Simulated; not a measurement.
The calculation used DFT PBE, scalar-relativistic, plane waves, PAW. All cells share a 420 eV cutoff and Γ-centred k meshes spaced at most about 0.3 Å⁻¹ (about 0.25 or finer for metals, 2π included). No spin polarisation.

Temperature and zero-point effects are left out.

Question: Which of these relaxed structures of Si₃Bi₂TeSe₂ is the lowest in energy?
A.

```cif
data_structure
_symmetry_space_group_name_H-M 'Cm'
_symmetry_Int_Tables_number 8
_cell_length_a 6.8853
_cell_length_b 3.8136
_cell_length_c 15.7332
_cell_angle_alpha 90.000
_cell_angle_beta 101.698
_cell_angle_gamma 90.000
_cell_volume 404.54
loop_
_atom_site_label
_atom_site_type_symbol
_atom_site_symmetry_multiplicity
_atom_site_Wyckoff_symbol
_atom_site_fract_x
_atom_site_fract_y
_atom_site_fract_z
_atom_site_occupancy
Si1 Si 2 a 0.89155 0.50000 0.59890 1
Si2 Si 2 a 0.75888 0.00000 0.49204 1
Si3 Si 2 a 0.05376 0.00000 0.43372 1
Bi1 Bi 2 a 0.61253 0.00000 0.15133 1
Bi2 Bi 2 a 0.31594 0.50000 0.85374 1
Te1 Te 2 a 0.21618 0.00000 0.99942 1
Se1 Se 2 a 0.99449 0.00000 0.27979 1
Se2 Se 2 a 0.14833 0.00000 0.69107 1
```

B.

```cif
data_structure
_symmetry_space_group_name_H-M 'P-3m1'
_symmetry_Int_Tables_number 164
_cell_length_a 4.0918
_cell_length_b 4.0918
_cell_length_c 14.5248
_cell_angle_alpha 90.000
_cell_angle_beta 90.000
_cell_angle_gamma 120.000
_cell_volume 210.60
loop_
_atom_site_label
_atom_site_type_symbol
_atom_site_symmetry_multiplicity
_atom_site_Wyckoff_symbol
_atom_site_fract_x
_atom_site_fract_y
_atom_site_fract_z
_atom_site_occupancy
Si1 Si 2 d 0.66667 0.33333 0.56214 1
Si2 Si 1 b 0.00000 0.00000 0.50000 1
Bi1 Bi 2 d 0.33333 0.66667 0.15285 1
Te1 Te 1 a 0.00000 0.00000 0.00000 1
Se1 Se 2 d 0.66667 0.33333 0.26677 1
```

C.

```cif
data_structure
_symmetry_space_group_name_H-M 'Amm2'
_symmetry_Int_Tables_number 38
_cell_length_a 7.5054
_cell_length_b 4.2079
_cell_length_c 19.7684
_cell_angle_alpha 90.000
_cell_angle_beta 90.000
_cell_angle_gamma 90.000
_cell_volume 624.33
loop_
_atom_site_label
_atom_site_type_symbol
_atom_site_symmetry_multiplicity
_atom_site_Wyckoff_symbol
_atom_site_fract_x
_atom_site_fract_y
_atom_site_fract_z
_atom_site_occupancy
Si1 Si 2 a 0.00000 0.50000 0.25411 1
Si2 Si 4 c 0.75386 0.00000 0.42420 1
Bi1 Bi 4 c 0.28588 0.50000 0.33734 1
Te1 Te 2 a 0.00000 0.00000 0.17828 1
Se1 Se 2 b 0.50000 0.00000 0.49523 1
Se2 Se 2 a 0.00000 0.00000 0.49829 1
```

Answer: A. The next of these, C, lies 12 meV/atom higher. Forms: A Cm; C Amm2; B P-3m1. A holds Si–Si nets (shortest 2.39 Å); B holds Si–Si nets (shortest 2.53 Å) (bonds between like non-metal atoms; other contacts aren't counted). Origin: A, invented, then shaken at random and relaxed again; B and C, invented. Even the lowest of the cells shown lies +0.05 eV/atom against the elements.

The k mesh leaves some 4 meV/atom of noise in the energy of each metallic cell. Weakly bound directions are ill-defined at this level, which has no dispersion term (Amm2, P-3m1), and this can change margins and order among such cells. Spin–orbit coupling, which can matter for Bi and Te, is left out. Cells relaxed within their symmetry can be saddle points. Some candidate types were left out of the draw beforehand, so a known form may be missing.
